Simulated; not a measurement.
input.yaml

```yaml
crystal:
  lattice:
    - [-1.5003836109, 1.5656240916, 1.148520737]
    - [1.5656240916, -1.5003836109, 1.148520737]
    - [2.6125000947, 2.6125000947, -1.0290326772]
  atoms:
    - { symbol: Ni, position: [0.0077243026, 0.9922756974, 0.0], spin: 0.762 }
    - { symbol: Ni, position: [0.7422756974, 0.2577243026, 0.5], spin: 0.762 }
hamiltonian:
  xc: r2scan
  pseudopotentials:
    kind: paw
    paw:
      Ni: "pseudopotentials/Ni.paw"
basis:
  ecutwfc: 500
  fft_grid_basis: typed
kpoints:
  mp_grid: { grid: [17, 17, 9], shift: [0, 0, 0] }
magnetization:
  spin_polarized: true
scf:
  occupations: { method: fermi_dirac, width: 0.05 }
  lower_state_search: "off"
output:
  stress: true
```

and its output:

```
Engine: dft, x86_64-unknown-linux-gnu
Pseudopotentials: kind: paw
Pseudopotential: Ni, paw, valence charge 18, recommended cutoff 500 eV (meta_gga) 
Functional definition: r2SCAN
  parameter k0 = 0.174
  parameter k1 = 0.065
  parameter a1 = 4.9479
  exchange = r2scan_x(k0 = k0, k1 = k1, a1 = a1)
  correlation = r2scan_c
Crystal: 2 atoms, lattice volume = 18.605 Å³
Basis set: ecut = 500 eV, 475 PW (Γ), exchange–correlation on 72×72×120 points (64 copies of the dense FFT grid, shifted against one another)
Bands: 23, of which v1, the nominal top of the filled ones, is band 18 counted from 1 (17 counted from 0)
Symmetry: 4 space group operations
Space group: C2/c (ITA 15), of the structure as read, at distance tolerance 2.6e-5 Å
Magnetic group: BNS 15.85 (UNI 92), of the structure as read, at distance tolerance 2.6e-5 Å
k-points: 693 of 2601
Non-local potential: Ni, projectors of the file, l = 0: 3, l = 1: 2, l = 2: 3, l = 3: 1
PAW form: soft (Blöchl's): semilocal exchange-correlation on the pseudo side does not see the compensation charge
PAW frozen core: Ni, regenerated for the run's functional (the file was generated under x = pbe(κ = 0.804, μ = 0.2195149727645171), c = pbe(β = 0.06672455060314922))
PAW one-centre angular grid: Ni, 590 points (default); XC on 160 Gauss nodes
Initial density: superposition of atomic densities (chi_scale 0.1, normalization cell)
Starting moments: Σ|m| = 1.524 μB on 2 of 2 sites
Initial wavefunctions: pseudopotential atomic-orbital guess
Functional: x = r2scan, c = r2scan; τ floored in thin density (d = 2e-4 eV/Å³)
iter 1 solved again at ethr=1.81e-4 eV; its pass at ethr=3.10e-3 eV (dr2=6.52e-2 eV) is discarded
SCF iter   1: F=-11689.945938 eV  HF=-11689.667006 eV  |F-HF|=2.79e-1  |Δ(HF+E_count)|=         —  Δρ=2.09e-2 (↑2.09e-2 ↓1.94e-2)  dr2=6.48e-2  dr2_τ=2.14e-2  dr2_m=2.29e-2  M=1.275 μB ∫|m|=1.334 μB  β_m=0.30  ethr=1.81e-4  ⟨swp⟩=1.5  Hψ=181344  notcnv=0
SCF iter   2: F=-11689.962311 eV  HF=-11689.901301 eV  |F-HF|=6.10e-2  |Δ(HF+E_count)|=   2.34e-1  Δρ=1.90e-2 (↑1.90e-2 ↓1.54e-2)  dr2=6.56e-2  dr2_τ=4.59e-4  dr2_m=1.37e-2  M=1.259 μB ∫|m|=1.346 μB  β_m=0.30  ethr=1.80e-4  ⟨swp⟩=3.1  Hψ=65823  notcnv=0  κ⁻¹=1.0e0(r=1)
SCF iter   3: F=-11689.980018 eV  HF=-11689.917066 eV  |F-HF|=6.30e-2  |Δ(HF+E_count)|=   1.58e-2  Δρ=1.30e-2 (↑1.30e-2 ↓1.10e-2)  dr2=1.90e-2  dr2_τ=3.38e-4  dr2_m=1.04e-2  M=1.265 μB ∫|m|=1.376 μB  β_m=0.30  ethr=1.80e-4  ⟨swp⟩=2.2  Hψ=47019  notcnv=0  κ⁻¹=1.2e-1(r=2)
SCF iter   4: F=-11689.983383 eV  HF=-11689.976080 eV  |F-HF|=7.30e-3  |Δ(HF+E_count)|=   5.90e-2  Δρ=8.87e-3 (↑4.78e-3 ↓8.87e-3)  dr2=1.93e-3  dr2_τ=9.00e-5  dr2_m=7.40e-3  M=1.265 μB ∫|m|=1.397 μB  β_m=0.30  ethr=5.27e-5  ⟨swp⟩=3.1  Hψ=77124  notcnv=0  defer=2  κ⁻¹=1.1e-3(r=3)
SCF iter   5: F=-11689.989933 eV  HF=-11689.982629 eV  |F-HF|=7.30e-3  |Δ(HF+E_count)|=   6.55e-3  Δρ=7.37e-3 (↑7.37e-3 ↓4.34e-3)  dr2=2.53e-3  dr2_τ=3.96e-5  dr2_m=5.12e-3  M=1.260 μB ∫|m|=1.409 μB  β_m=1.00  ethr=5.35e-6  ⟨swp⟩=2.0  Hψ=69654  notcnv=0  defer=4  κ⁻¹=9.5e-4(r=4)
SCF iter   6: F=-11689.992250 eV  HF=-11689.986799 eV  |F-HF|=5.45e-3  |Δ(HF+E_count)|=   4.17e-3  Δρ=4.24e-3 (↑4.24e-3 ↓1.43e-3)  dr2=8.99e-4  dr2_τ=7.09e-6  dr2_m=1.29e-3  M=1.256 μB ∫|m|=1.450 μB  β_m=1.00  ethr=5.35e-6  ⟨swp⟩=2.0  Hψ=70828  notcnv=0  defer=27  κ⁻¹=2.8e-5(r=5)
SCF iter   7: F=-11689.993658 eV  HF=-11689.987391 eV  |F-HF|=6.27e-3  |Δ(HF+E_count)|=   5.93e-4  Δρ=1.56e-3 (↑1.46e-3 ↓1.56e-3)  dr2=1.51e-5  dr2_τ=3.26e-6  dr2_m=3.66e-4  M=1.261 μB ∫|m|=1.470 μB  β_m=1.00  ethr=2.50e-6  ⟨swp⟩=2.2  Hψ=62345  notcnv=0  defer=27  κ⁻¹=1.3e-5(r=6)
SCF iter   8: F=-11689.993878 eV  HF=-11689.989171 eV  |F-HF|=4.71e-3  |Δ(HF+E_count)|=   1.78e-3  Δρ=1.11e-3 (↑1.11e-3 ↓3.81e-4)  dr2=7.94e-5  dr2_τ=2.02e-7  dr2_m=7.91e-5  M=1.264 μB ∫|m|=1.479 μB  β_m=1.00  ethr=4.20e-8  ⟨swp⟩=2.6  Hψ=63429  notcnv=0  defer=28  κ⁻¹=9.5e-7(r=7)
SCF iter   9: F=-11689.994198 eV  HF=-11689.991080 eV  |F-HF|=3.12e-3  |Δ(HF+E_count)|=   1.91e-3  Δρ=8.13e-4 (↑4.94e-4 ↓8.13e-4)  dr2=1.07e-5  dr2_τ=3.73e-7  dr2_m=7.26e-5  M=1.268 μB ∫|m|=1.488 μB  β_m=1.00  ethr=4.20e-8  ⟨swp⟩=2.1  Hψ=58536  notcnv=0  defer=28  κ⁻¹=2.3e-7(r=8)
SCF iter  10: F=-11689.994335 eV  HF=-11689.992220 eV  |F-HF|=2.12e-3  |Δ(HF+E_count)|=   1.14e-3  Δρ=6.26e-4 (↑2.68e-4 ↓6.26e-4)  dr2=1.32e-5  dr2_τ=9.68e-8  dr2_m=3.38e-5  M=1.271 μB ∫|m|=1.493 μB  β_m=1.00  ethr=2.96e-8  ⟨swp⟩=2.0  Hψ=57484  notcnv=0  defer=28  κ⁻¹=9.9e-8(r=8)
SCF iter  11: F=-11689.994429 eV  HF=-11689.993043 eV  |F-HF|=1.39e-3  |Δ(HF+E_count)|=   8.24e-4  Δρ=4.77e-4 (↑2.57e-4 ↓4.77e-4)  dr2=5.90e-6  dr2_τ=9.63e-8  dr2_m=2.01e-5  M=1.273 μB ∫|m|=1.498 μB  β_m=1.20  ethr=2.96e-8  ⟨swp⟩=2.0  Hψ=56770  notcnv=0  defer=28
Mixer restart at iter 11: flushing history
spin-set hold released at iteration 11 (site moments contracting): the magnetisation degrees of freedom join the quasi-Newton model from the next iteration; the mixer history was flushed
Error: SIGTERM received: cancelled by the caller after 11 completed SCF iterations
```

The calculation hadn't finished when its time ran out.

The r2SCAN equation of state behind this (2 atoms in its input) was stopped at its time limit after 1.8 min of wall time on one thread of Intel Xeon Platinum 8259CL (Skylake/Cascade Lake). The command was `dft run input.yaml --threads 1 --pin off --max-ram 3584MiB --backend cpu --events-out ev --progress --plain --runs-dir out`. The host was shared with other jobs. The program was a development build.
